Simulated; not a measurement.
An input:

```yaml
crystal:
  lattice:
    - [0.0, 2.4375492124, 2.4375492124]
    - [2.4375492124, 0.0, 2.4375492124]
    - [2.4375492124, 2.4375492124, 0.0]
  atoms:
    - { symbol: Pb, position: [0.0, 0.0, 0.0] }
hamiltonian:
  xc: lda
  pseudopotentials:
    kind: paw
    paw:
      Pb: "pseudopotentials/Pb.paw"
basis:
  ecutwfc: 420
  fft_grid_basis: typed
kpoints:
  mp_grid: { grid: [18, 18, 18], shift: [0, 0, 0] }
magnetization:
  spin_polarized: false
scf:
  occupations: { method: fermi_dirac, width: 0.1 }
```

Output

```
Warning: the record states the generating functional pbe (its physics header spells it `PBE`), which answers neither for hamiltonian.xc's functional nor for the lda family's — results may be inconsistent (PPs are generated against a specific XC)
Engine: dft, x86_64-unknown-linux-gnu
Pseudopotentials: kind: paw
Pseudopotential: Pb, paw, valence charge 14, recommended cutoff 420 eV (normal) 
Functional definition: SPW92
  exchange = slater_x
  correlation = pw_c
Crystal: 1 atoms, lattice volume = 28.966 Å³
Basis set: ecut = 420 eV, 537 PW (Γ)
Bands: 11, of which v1, the nominal top of the filled ones, is band 7 counted from 1 (6 counted from 0)
Symmetry: 48 space group operations
Space group: Fm-3m (ITA 225), of the structure as read, at distance tolerance 3.1e-5 Å
k-points: 195 of 5832
Non-local potential: Pb, projectors of the file, l = 0: 2, l = 1: 2, l = 2: 2, l = 3: 2
PAW form: soft (Blöchl's): semilocal exchange-correlation on the pseudo side does not see the compensation charge
PAW frozen core: Pb, regenerated for the run's functional, and the local potential with it (the file was generated under x = pbe(κ = 0.804, μ = 0.2195149727645171), c = pbe(β = 0.06672455060314922))
PAW one-centre angular grid: Pb, 590 points (default); XC on 64 Gauss nodes
Initial density: superposition of atomic densities (neutral atoms: chi_scale 0, normalization atom), corrected by the library's trained network
Initial wavefunctions: pseudopotential atomic-orbital guess
Functional: x = slater, c = lda
SCF iter   1: F=—  HF=-11602.363757 eV  |F-HF|=—  |Δ(HF+E_count)|=         —  Δρ=5.06e-3  dr2=4.02e-3  ethr=1.77e-3  ⟨swp⟩=5.7  Hψ=14302  notcnv=0
SCF iter   2: F=—  HF=-11602.362419 eV  |F-HF|=—  |Δ(HF+E_count)|=   1.34e-3  Δρ=2.85e-3  dr2=1.32e-3  ethr=2.87e-5  ⟨swp⟩=1.0  Hψ=3711  notcnv=0
SCF iter   3: F=—  HF=-11602.362012 eV  |F-HF|=—  |Δ(HF+E_count)|=   4.07e-4  Δρ=6.40e-4  dr2=1.03e-4  ethr=9.40e-6  ⟨swp⟩=2.0  Hψ=3288  notcnv=0
SCF iter   4: F=—  HF=-11602.361976 eV  |F-HF|=—  |Δ(HF+E_count)|=   3.54e-5  Δρ=1.50e-4  dr2=7.19e-6  ethr=7.39e-7  ⟨swp⟩=2.0  Hψ=3466  notcnv=0
SCF iter   5: F=—  HF=-11602.361974 eV  |F-HF|=—  |Δ(HF+E_count)|=   2.88e-6  Δρ=7.18e-5  dr2=1.56e-6  ethr=5.13e-8  ⟨swp⟩=2.1  Hψ=3475  notcnv=0
SCF iter   6: F=-11602.361973 eV  HF=-11602.361973 eV  |F-HF|=4.38e-8  |Δ(HF+E_count)|=   8.17e-7  Δρ=1.18e-5  dr2=4.00e-8  ethr=7.14e-10  ⟨swp⟩=1.8  Hψ=6537  notcnv=0
SCF 1 converged in 6 iterations: F = -11602.361973 eV  dr2 = 4.00e-8
SCF converged after 6 iterations
Free energy (F): -11602.361973 eV
Harris-Foulkes:  -11602.361973 eV  (|F-HF|=4.38e-8)
Internal energy: -11602.343515 eV  (E = F + TS)
E sigma→0 (E₀):  -11602.352744 eV
Entropy (-TS):   -0.018458 eV (-18.458 meV/atom)
Fermi energy:    11.329785 eV
--- Per-component energies (eV) ---
  E_band       = -31.847271
  E_kinetic    = 290.360268
  E_local      = -988.799686  (includes V_loc(G=0)·N_el)
  E_nonlocal   = 353.633541
  E_hartree    = 391.856251
  E_xc         = -219.697375
  E_vxc        = -134.239180  (∫ρ·V_xc dr)
  E_paw        = -10102.466547  (= ΣΔE_a)
  E_vpaw       = -336.522664  (= ΣTr[D̂ρ^β])
  E_aug_tail   = 0.000042  (compensation charges beyond the density's cutoff)
  E_ewald      = -1327.152296
  E_core_change = -0.077714  (= ΣΔE_core)
  E_smearing   = -0.018458  (= −TS)
  E_closure    = -0.000000  (closes the sum)
  Σ components = -11602.361973   (vs F -11602.361973, Δ=0.00e0)
```

Cost: the run behind this needed 3.8 s of wall time on one thread (processor not recorded). The program was a development build.
